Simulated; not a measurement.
RaAlSiH (space group P3m1, from a cell of BaAlSiH)

Method: PBE, scalar-relativistic; no spin polarisation; PAW, 600 eV, Γ-centred 6×6×4 mesh, 0.05 eV Gaussian smearing. The datasets are the program's generated set soft_2.

```cif
data_structure
_symmetry_space_group_name_H-M 'P3m1'
_symmetry_Int_Tables_number 156
_cell_length_a 4.3780
_cell_length_b 4.3780
_cell_length_c 5.4302
_cell_angle_alpha 90.000
_cell_angle_beta 90.000
_cell_angle_gamma 120.000
_cell_volume 90.13
loop_
_atom_site_label
_atom_site_type_symbol
_atom_site_symmetry_multiplicity
_atom_site_Wyckoff_symbol
_atom_site_fract_x
_atom_site_fract_y
_atom_site_fract_z
_atom_site_occupancy
Al1 Al 1 c 0.66667 0.33333 0.46329 1
Ra1 Ra 1 a 0.00000 0.00000 0.99680 1
H1 H 1 c 0.66667 0.33333 0.14400 1
Si1 Si 1 b 0.33333 0.66667 0.53881 1
```

The structure was built from a prototype; whether the compound forms in it isn't claimed.

The cell above was scaled in volume, and shape and atoms were relaxed at each volume within its symmetry. Energies are counted from the cell above.

The cell is relaxed to zero pressure at this level.

```csv
V (Å³/atom),ΔE (meV/atom),P from the stress (GPa)
21.294,10.74,2.90
21.632,5.55,2.03
22.083,1.35,0.97
22.534,0.00,0.00
22.984,1.22,-0.86
23.435,4.74,-1.64
24.111,13.90,-2.67
24.787,27.10,-3.56
```

Question: Do the energies and the pressures agree? Compare −ΔE/ΔV between neighbouring points (1 meV/Å³ = 0.1602 GPa) with the mean of their pressures.

Answer: 
| interval (Å³/atom) | −ΔE/ΔV (GPa) | mean P (GPa) |
| --- | --- | --- |
| 21.29 to 21.63 | 2.5 | 2.5 |
| 21.63 to 22.08 | 1.5 | 1.5 |
| 22.08 to 22.53 | 0.5 | 0.5 |
| 22.53 to 22.98 | -0.4 | -0.4 |
| 22.98 to 23.44 | -1.3 | -1.2 |
| 23.44 to 24.11 | -2.2 | -2.2 |
| 24.11 to 24.79 | -3.1 | -3.1 |
They differ by 0.01 GPa at most.

Question: What do the two routes give for V0, B0 and B0′?

Answer: A third-order Birch–Murnaghan fit of the energies: V0 = 22.54 Å³/atom, B0 = 46 GPa, B0′ = 4.1. A polynomial of P in ln V, with B = −dP/d ln V at P = 0: V0 = 22.54 Å³/atom, B0 = 46 GPa, B0′ = 4.2.

B0·V0 = 45.5 GPa × 22.54 Å³ = 6.40 eV/atom sets the scale: near the minimum ΔE ≈ ½ B0 V0 x², with x = V/V0 − 1, and a pressure of 0.5 GPa squeezes the volume by about 1 %. At the ends of the curve: x = −5.5 % predicts 9.8 meV/atom and the run gives 10.7; x = +10.0 % predicts 31.9 meV/atom and the run gives 27.1. Compression costs more and expansion less than the parabola says, since the crystal stiffens as it shrinks; B0′ measures that.

 Scalar-relativistic only: spin–orbit splittings of the heavy atoms' levels are missing.

Wall time of the runs with 4 atoms in the input, where recorded: PBE fixed-volume relaxation (7 runs), 9.7 to 20 s each; PBE single point, 41 s. They ran on 2 threads of Arm Neoverse V2. Launch command: `dft run input.yaml --threads 2 --pin off --max-ram 3072MiB --backend cpu --events-out ev --progress --plain --runs-dir out`. Each time covers all that its run computed. The hosts were shared with other jobs. The program was a development build.
